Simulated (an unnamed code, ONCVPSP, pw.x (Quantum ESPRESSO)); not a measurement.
# aluminium (Al): does the ONCV potential hold in the solid?

aluminium, optimised norm-conserving Vanderbilt (ONCV), made with ONCVPSP 4.0.1.1 (patched build) (PBEsol, scalar-relativistic). Core [Ne], reference 3s2 3p0.75 (charge +0.25). Waves: 3s: rc 2.20 bohr, ncon 4, nbas 7, qcut 3.6 1/bohr, 3 projectors, debl 2.8 Ha; 3p: rc 2.50 bohr, ncon 5, nbas 8, qcut 3.2 1/bohr, 2 projectors, debl 3.7 Ha; d scattering state at 0.39 Ha: rc 2.70 bohr, ncon 4, nbas 8, qcut 3.1 1/bohr, 2 projectors, debl 2.9 Ha. Local part: polynomial inside 1.75 bohr (lpopt 5, dvloc0 0 Ha). Core correction: Teter function fitted to the true core (icmod 2), fcfact 0.55.

Atomic tests: cutoffs needed: 5.3 Ha and 10 Ha (the cutoffs (Ha) at which the residual kinetic energy of the hardest occupied pseudo-wave falls to 1 and 0.1 mHa per electron) The cutoffs count occupied waves only; projector 2 of the d channel, the hardest unoccupied one, needs 40 Ha at the loose tolerance.; ghost test: no bound ghost flagged; GHOST(+) flagged for s at 245.2 eV; largest excitation error: +17 meV (all-electron minus pseudo) for 3s1 3p0, out of 4 test configurations.

Crystal test: fcc Al in pw.x 7.5, no spin, 14³ k-points, Fermi–Dirac smearing 0.01 Ry, cutoffs 50/200 Ry. The lattice is a test structure that the element need not adopt, and mesh and smearing are coarse.

pw.x input:

```
&control
  calculation='scf', prefix='x', pseudo_dir='./', outdir='./tmp', tstress=.true., disk_io='none'
/
&system
  ibrav=0, nat=1, ntyp=1, ecutwfc=50, ecutrho=200, nbnd=8,
  occupations='smearing', smearing='fd', degauss=0.01
/
&electrons
  conv_thr=1e-09, mixing_beta=0.4, electron_maxstep=70
/
ATOMIC_SPECIES
Al 1.0 Al.UPF
CELL_PARAMETERS angstrom
  0.00000000 2.00858807 2.00858807
  2.00858807 0.00000000 2.00858807
  2.00858807 2.00858807 0.00000000
ATOMIC_POSITIONS crystal
Al 0.0000 0.0000 0.0000
K_POINTS automatic
14 14 14 0 0 0
```

```bash
pw.x < Al.scf.in > Al.scf.out
```

Q: How does the run end?

A: It converges; the pressure is -0.62 GPa against -0.16 GPa from all-electron LAPW.  The log shows:

```
     lattice parameter (alat)  =       5.3679  a.u.
     unit-cell volume          =     109.3703 (a.u.)^3
     number of electrons       =         3.00
     number of Kohn-Sham states=            8
     kinetic-energy cutoff     =      50.0000  Ry
     charge density cutoff     =     200.0000  Ry
     scf convergence threshold =      1.0E-09
     Exchange-correlation= PBESOL
     number of k points=   104  Fermi-Dirac smearing, width (Ry)=  0.0100
     iteration #  1     ecut=    50.00 Ry     beta= 0.40
     total energy              =      -5.75440429 Ry
     estimated scf accuracy    <       0.00836806 Ry
     iteration #  2     ecut=    50.00 Ry     beta= 0.40
     total energy              =      -5.75328744 Ry
     estimated scf accuracy    <       0.00272310 Ry
     iteration #  3     ecut=    50.00 Ry     beta= 0.40
     total energy              =      -5.75337744 Ry
     estimated scf accuracy    <       0.00000304 Ry
     iteration #  4     ecut=    50.00 Ry     beta= 0.40
     c_bands:  1 eigenvalues not converged
     total energy              =      -5.75338064 Ry
     estimated scf accuracy    <       0.00000005 Ry
     iteration #  5     ecut=    50.00 Ry     beta= 0.40
     total energy              =      -5.75338064 Ry
     estimated scf accuracy    <       0.00000001 Ry
     iteration #  6     ecut=    50.00 Ry     beta= 0.40
     the Fermi energy is     8.0295 ev
!    total energy              =      -5.75338065 Ry
     estimated scf accuracy    <          3.5E-10 Ry
     smearing contrib. (-TS)   =      -0.00203626 Ry
     The total energy is F=E-TS. E is the sum of the following terms:
     one-electron contribution =       2.97542147 Ry
     hartree contribution      =       0.00778220 Ry
     xc contribution           =      -3.29892856 Ry
     ewald contribution        =      -5.43561949 Ry
     convergence has been achieved in   6 iterations
          total   stress  (Ry/bohr**3)                   (kbar)     P=       -6.18
     Message from routine punch:
     Nothing written, as per user request (disk_io='none')
```

Run time: one of the runs behind this, made with ONCVPSP, took 4.4 s on one thread of Arm Neoverse V1. The command was `oncvpsp.x < Al.dat > Al.out`. The machine was shared with other jobs, which can slow a run.
